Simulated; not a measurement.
**CsHgF3: reading a single point**

```
Cs Hg F
1.0
     4.41824    0.00000    0.00000
     0.00000    4.41824    0.00000
     0.00000    0.00000    4.41824
Cs Hg F
1 1 3
Cartesian
  0.0000 0.0000 0.0000
  2.2091 2.2091 2.2091
  0.0000 2.2091 2.2091
  2.2091 0.0000 2.2091
  2.2091 2.2091 0.0000
```

Level: PBE, no spin polarisation; 420 eV; 6×6×6 Γ-centred mesh; fermi-dirac occupations (width 0.1 eV); the program, fixed geometry.

(1) What is the formation energy?

(2) Is there a gap, and of what kind?

(3) What does the stress say?

(4) Which orbitals make up the band edges?

(5) Give the Bader charges.

(6) Describe some of the short contacts.

Origin: a known structure type with other elements, at an estimated volume, so it need not be a known compound. Caveats: no spin-orbit coupling, which can shift this gap by tenths of an eV.

## Answers

(1) -1.89 eV an atom against the elements' usual phases (free molecules for gases, crystals otherwise, with no correction for O₂ or N₂), so it is bound against them; other compounds may still compete. Relaxing would lower it.

(2) The gap is 0.64 eV, indirect (the least direct gap found is 3.46 eV).

(3) The pressure is 12.1 GPa (compression positive), so with the atoms held at these fractions the cell would first expand.

(4) Within 0.7 eV of the edges, the states project mainly on F p (57 %) and Hg d (41 %) below the gap and on Hg s (55 %), Cs s (20 %) and F s (12 %) above it.

(5) Bader charges in e: Cs +0.91, Hg +1.26, F -0.72. In the mean Hg gives up most and F takes most.

(6) Hg–F at 2.21 Å: least valence density 0.49 e/Å³ and ELF 0.13 there. Cs–F at 3.12 Å: least valence density 0.08 e/Å³ and ELF 0.04 there, a closed-shell (ionic or weak) contact. Both are smooth PAW fields, read partly inside the augmentation spheres.

Run time: the run behind this (5 atoms in its input) took 24 s (wall time) on one thread (processor not recorded). The program was a development build.
